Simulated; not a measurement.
Level of theory: DFT PBE, scalar-relativistic, plane waves, PAW. Cutoff 420 eV, Γ-centred meshes of about 0.25 Å⁻¹ or finer for metals and 0.3 Å⁻¹ for insulators (2π included), Gaussian smearing. No spin polarisation.

This relaxed Zr4Ge3Ir cell comes from a structure search over trial cells.

```cif
data_structure
_symmetry_space_group_name_H-M 'Pm'
_symmetry_Int_Tables_number 6
_cell_length_a 5.4373
_cell_length_b 3.9454
_cell_length_c 7.1744
_cell_angle_alpha 90.000
_cell_angle_beta 90.339
_cell_angle_gamma 90.000
_cell_volume 153.90
loop_
_atom_site_label
_atom_site_type_symbol
_atom_site_symmetry_multiplicity
_atom_site_Wyckoff_symbol
_atom_site_fract_x
_atom_site_fract_y
_atom_site_fract_z
_atom_site_occupancy
Zr1 Zr 1 b 0.86794 0.50000 0.83210 1
Zr2 Zr 1 a 0.11812 0.00000 0.17300 1
Zr3 Zr 1 a 0.37389 0.00000 0.68125 1
Zr4 Zr 1 b 0.63296 0.50000 0.31113 1
Ge1 Ge 1 b 0.15613 0.50000 0.45248 1
Ge2 Ge 1 a 0.85010 0.00000 0.54962 1
Ge3 Ge 1 b 0.35298 0.50000 0.95728 1
Ir1 Ir 1 a 0.64788 0.00000 0.04314 1
```

Problem. Is it a true minimum?

Solution. As far as tested, yes. The phonons on a 1×2×1 q mesh of the computed 8-atom cell show no imaginary mode. (Phonon run: 6×8×4 k mesh, Gaussian smearing of 0.10 eV.) After random moves of the atoms it relaxes back. The optical modes at Γ run from 90 to 235 cm⁻¹, and the highest mode on the mesh lies at 243 cm⁻¹. Around Zr on its first site lie 2 Ir at 2.76 Å, 4 Ge at 2.78–2.95 Å and 1 Ge at 3.15 Å; Zr on its second site is surrounded by 1 Ir at 2.72 Å, 4 Ge at 2.82 Å, 1 Ir at 3.03 Å and 1 Ge at 3.08 Å; Ge on its first site is surrounded by 2 Ge at 2.68 Å, 5 Zr at 2.79–2.82 Å and 2 Zr at 3.01–3.15 Å; Ir is surrounded by 2 Ge at 2.61 Å, 5 Zr at 2.72–2.76 Å and 2 Zr at 2.99–3.03 Å; 4 more sites not described.

These runs have no spin–orbit coupling, which can matter for Ir. Phonons of metals hang on the k mesh and the smearing.

Wall-clock times, where recorded: PBE cell relaxation (8 atoms), 2 min on one thread; PBE phonon run, 8.5 min on 3 threads. They ran on AMD EPYC 9R45 (Zen 5). Launch command of the longer: `dft run input.yaml --threads 3 --pin off --max-ram 7680MiB --backend cpu --events-out ev --progress --plain --runs-dir out`. This isn't a like-for-like benchmark. The hosts were shared with other jobs. The program was a development build.
